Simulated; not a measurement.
The calculation used DFT PBE, scalar-relativistic, plane waves, PAW. Settings: cutoff 420 eV, Γ-centred meshes spaced at most about 0.3 Å⁻¹, and about 0.25 Å⁻¹ or finer for metals (2π included), Gaussian smearing. No spin polarisation in the final relaxations.

These are static total energies at zero pressure. All come from trial cells, and lower structures may exist.

Question: These unrelaxed guesses for P2C3 are each relaxed within their symmetry. Order them by the energy at which they end, lowest first.
1.

```cif
data_structure
_symmetry_space_group_name_H-M 'P321'
_symmetry_Int_Tables_number 150
_cell_length_a 3.7670
_cell_length_b 3.7670
_cell_length_c 5.8661
_cell_angle_alpha 90.000
_cell_angle_beta 90.000
_cell_angle_gamma 120.000
_cell_volume 72.09
loop_
_atom_site_label
_atom_site_type_symbol
_atom_site_symmetry_multiplicity
_atom_site_Wyckoff_symbol
_atom_site_fract_x
_atom_site_fract_y
_atom_site_fract_z
_atom_site_occupancy
P1 P 2 d 0.33333 0.66667 0.25000 1
C1 C 3 e 0.25000 0.25000 0.00000 1
```

2.

```cif
data_structure
_symmetry_space_group_name_H-M 'R-3m:H'
_symmetry_Int_Tables_number 166
_cell_length_a 3.4682
_cell_length_b 3.4682
_cell_length_c 23.4234
_cell_angle_alpha 90.000
_cell_angle_beta 90.000
_cell_angle_gamma 120.000
_cell_volume 243.99
loop_
_atom_site_label
_atom_site_type_symbol
_atom_site_symmetry_multiplicity
_atom_site_Wyckoff_symbol
_atom_site_fract_x
_atom_site_fract_y
_atom_site_fract_z
_atom_site_occupancy
P1 P 6 c 0.66667 0.33333 0.93263 1
C1 C 6 c 0.33333 0.66667 0.88115 1
C2 C 3 a 0.00000 0.00000 0.00000 1
```

Answer: 1 (ends in P321, 0 meV/atom), 2 (ends in R-3m, tetradymite type, 254 meV/atom). Even the lowest end lies +1.18 eV/atom against the elements.

Weakly bound directions are ill-defined at this level, which has no dispersion term (P321, R-3m), and this can change margins and order among such cells. With atoms moved at random, P321 came back. Other cells relaxed within their symmetry can be saddle points. Some structure types and database cells were kept out of the candidates from the start, so a known form may be missing.

Two of the runs behind this (PBE cell relaxation; inputs of 5 atoms) took 2.7 min of wall time each, on one thread of Intel Xeon at 2.7 GHz. Launch command: `dft run input.yaml --threads 1 --pin off --max-ram 2560MiB --backend cpu --events-out ev --progress --plain --runs-dir out`. The hosts were shared with other jobs. The program was a development build.
